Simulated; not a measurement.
Structure relaxation of SbMo3

All numbers below come from DFT PBE, scalar-relativistic, plane waves, PAW. Cutoff 420 eV, Γ-centred k mesh, Gaussian smearing, no spin polarisation in the final step.

SbMo3 was placed on the BiF3 (D0_3) structure type (Fm-3m, No. 225), with Sb in place of Bi, Mo in place of F, at a guessed volume.

```
CELL_PARAMETERS angstrom
0.00000 3.45252 3.45252
3.45252 0.00000 3.45252
3.45252 3.45252 0.00000
ATOMIC_POSITIONS crystal
Sb 0.00000 0.00000 0.00000
Mo 0.50000 0.50000 0.50000
Mo 0.25000 0.25000 0.25000
Mo 0.75000 0.75000 0.75000
```

Cell and atoms relax at zero pressure; the relaxation can't lower the symmetry of the start. After a coarse first stage the cell is made exact in the group found at 0.06 Å.

The zero of energy is the elements' standard structures at the same level; no fitted shifts are applied.

Q: Describe the relaxed structure.

A: It keeps Fm-3m (No. 225). The result has the BiF3 (D0_3) structure. Conventional cell: a = 6.450 Å. Around Sb lie 8 Mo at 2.79 Å and 6 Mo at 3.22 Å; around Mo on Wyckoff site b (1 atom of the primitive cell) lie 8 Mo at 2.79 Å and 6 Sb at 3.22 Å; Mo on Wyckoff site c (2 atoms of the primitive cell) has 4 Mo at 2.79 Å, 4 Sb at 2.79 Å and 6 Mo at 3.22 Å.

```xyz
4
Lattice="0.0000 3.2249 3.2249 3.2249 0.0000 3.2249 3.2249 3.2249 0.0000" Properties=species:S:1:pos:R:3 pbc="T T T"
Sb    0.0000    0.0000    0.0000
Mo    3.2249    3.2249    3.2249
Mo    1.6125    1.6125    1.6125
Mo    4.8374    4.8374    4.8374
```

Q: What are its volume, energy, density and gap?

A: The volume per atom is 16.77 Å³, the density is 10.14 g/cm³ and the energy over the elements is 0.30 eV/atom. The gap on the 12×12×12 mesh is 0 eV (a metal).

The final run used a 12×12×12 mesh on its 4-atom cell and 0.10 eV smearing. The k mesh leaves about 4 meV/atom of noise in metals. Spin–orbit coupling is left out. Symmetry constrained the relaxation, so the result can be a saddle point.

Cost: 4 runs of about 0.68 core-minutes in all, on Arm Neoverse V2 (shared hosts).